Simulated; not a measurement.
SrZrO3, cubic perovskite, relaxed with r2SCAN: it is cubic, Pm-3m (No. 221); conventional cell a = 4.148 Å, 14.27 Å³ an atom. Sr is surrounded by 12 O at 2.93 Å; Zr is surrounded by 6 O at 2.07 Å; O is surrounded by 2 Zr at 2.07 Å and 4 Sr at 2.93 Å. It was then strained (epitaxial in the xy plane), atoms relaxed again within the symmetry left. Unstrained, HSE06 gives 4.861 eV (R → Γ, 4×4×4 mesh), and the band edges keep their places in every row. The normal direction was relaxed to zero stress. Only one sign of strain is shown, since it lowers the symmetry, and equivalent edge states can then move with another slope on the other side. Stress is positive in compression. Calculated for a static, non-magnetic cell.

Axes as in this cell:
```yaml
crystal:
  lattice:
    - [4.14767, 0.00000, 0.00000]
    - [0.00000, 4.14767, 0.00000]
    - [0.00000, 0.00000, 4.14767]
  atoms:
    - { symbol: Sr, position: [0.00000, 0.00000, 0.00000] }
    - { symbol: Zr, position: [0.50000, 0.50000, 0.50000] }
    - { symbol: O, position: [0.50000, 0.50000, 0.00000] }
    - { symbol: O, position: [0.50000, 0.00000, 0.50000] }
    - { symbol: O, position: [0.00000, 0.50000, 0.50000] }
```

```
strain (%)        ε  ΔE_g, HSE06 (eV)  Δσ_xx, r2SCAN (GPa)
      +1.0  +0.0100            -0.084                -3.63
      +2.0  +0.0200            -0.162                -6.89
      +3.0  +0.0300            -0.234                -9.81
      +4.0  +0.0400            -0.302               -12.41
```

Problem. Fit ΔE_g = a x + b x² to these rows by least squares, with x = ε.

Solution. The normal equations take Σx² = 3.000e-03, Σx³ = 1.000e-04, Σx⁴ = 3.540e-06, ΣxΔE = -2.318e-02 and Σx²ΔE = -7.670e-04, and give a = -8.64 eV, b = +27.4 eV; the largest residual is 0.001 eV.

Problem. Fit the change of σ_xx in the same way.

Solution. Δσ_xx = -379.0 x + (1723) x² GPa. The slope, 379 GPa, is the biaxial modulus of the film.

Problem. Predict the withheld row at +2.5 % (x = +0.0250).

Solution. ΔE_g ≈ -8.64 × (+0.0250) + (27.4) × (+0.0250)² = -0.199 eV, and Δσ_xx ≈ -8.40 GPa. The runs give -0.199 eV and -8.39 GPa, off by 0.000 eV and +0.01 GPa.

The runs are scalar-relativistic, without spin-orbit coupling.

Wall times with 5 atoms in the input: r2SCAN single point (6 runs), 4.4 to 9.4 s each on 2 threads; HSE06 single point (6 runs), 20 to 60 s each on 2 threads, plus one NVIDIA H100 GPU for 3 of the runs. They ran on 2 threads of AMD EPYC 7R13 (Zen 3) or Arm Neoverse V1, plus one NVIDIA H100 GPU for 3 of the runs. Launch command of the longest: `dft run input.yaml --threads 2 --pin off --max-ram 2211MiB --backend cpu --events-out ev --progress --plain --runs-dir out`. The times give a sense of scale, and aren't a controlled comparison. The hosts were shared with other jobs. The program was a development build.
